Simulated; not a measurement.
Method: DFT PBE, scalar-relativistic, plane waves, PAW. All cells share a 420 eV cutoff and Γ-centred k meshes spaced about 0.3 Å⁻¹ or finer (0.25 for metals, 2π included). These runs have no spin polarisation.

Temperature and zero-point effects are left out.

Compare these two cells of MgTi2N3, each relaxed at this level.

A. Space group I4/mmm (No. 139), tetragonal, a = 3.021 Å, c = 12.720 Å. Around Mg lie 6 N at 2.14–2.16 Å and 8 Ti at 2.96 Å; Ti has 6 N at 2.05–2.14 Å and 4 Mg at 2.96 Å; N on a site of symmetry 4mm has 5 Ti at 2.14 Å and 1 Mg at 2.16 Å; N on a site of symmetry 4/mmm has 2 Ti at 2.05 Å and 4 Mg at 2.14 Å.

B. Space group Cmcm (No. 63), orthorhombic, a = 10.525 Å, b = 6.158 Å, c = 4.264 Å. Mg is surrounded by 5 N at 2.14–2.16 Å, 2 Mg at 2.91 Å and 4 Ti at 2.97 Å; around Ti lie 3 N at 1.98–1.99 Å, 2 N at 2.13 Å, 4 Ti at 2.93–2.96 Å and 2 Mg at 2.97 Å; N on a site of symmetry m has 2 Ti at 1.99 Å, 2 Ti at 2.13 Å and 1 Mg at 2.14 Å; N on a site of symmetry m2m has 2 Ti at 1.98 Å and 3 Mg at 2.14–2.16 Å.

Problem. Which would you expect to be lower, and how large is the difference?

Solution. A is lower, by 15 meV/atom. A has Mg and Ti ordered on rock salt sites, space group I4/mmm (No. 139), 9.7 Å³/atom and no gap on its mesh; B has space group Cmcm (No. 63), 11.5 Å³/atom and no gap. Counting N atoms around Mg and Ti (those within 1.25 times the shortest such distance or 1.15 times the sum of covalent radii, 1.27 where that leaves under three), A has Mg 6, Ti 6 and B has Mg 5, Ti 5. The denser one is the lower, and pressure would at first widen the difference. Both come from trial cells of a structure search, whose lowest cell (P-3m1, 9.8 Å³/atom) lies 33 meV/atom below the lower of the two.

For metals, differences of a few meV/atom aren't resolved. Trial moments fell under 0.15 μB along the way in I4/mmm and Cmcm; another start might hold them. Cells relaxed within their symmetry can be saddle points. Some structure types and database cells were kept out of the candidates from the start, so a known form may be missing.

Cost: 5 of the runs behind this (PBE cell relaxation; inputs of 6 to 12 atoms) took 29 s to 6.3 min of wall time each (median 71 s), on one thread of AMD EPYC 7R43 (Zen 3). Launch command: `dft run input.yaml --threads 1 --pin off --max-ram 2560MiB --backend cpu --events-out ev --progress --plain --runs-dir out`. The hosts were shared, so the times are rough. The program was a development build.
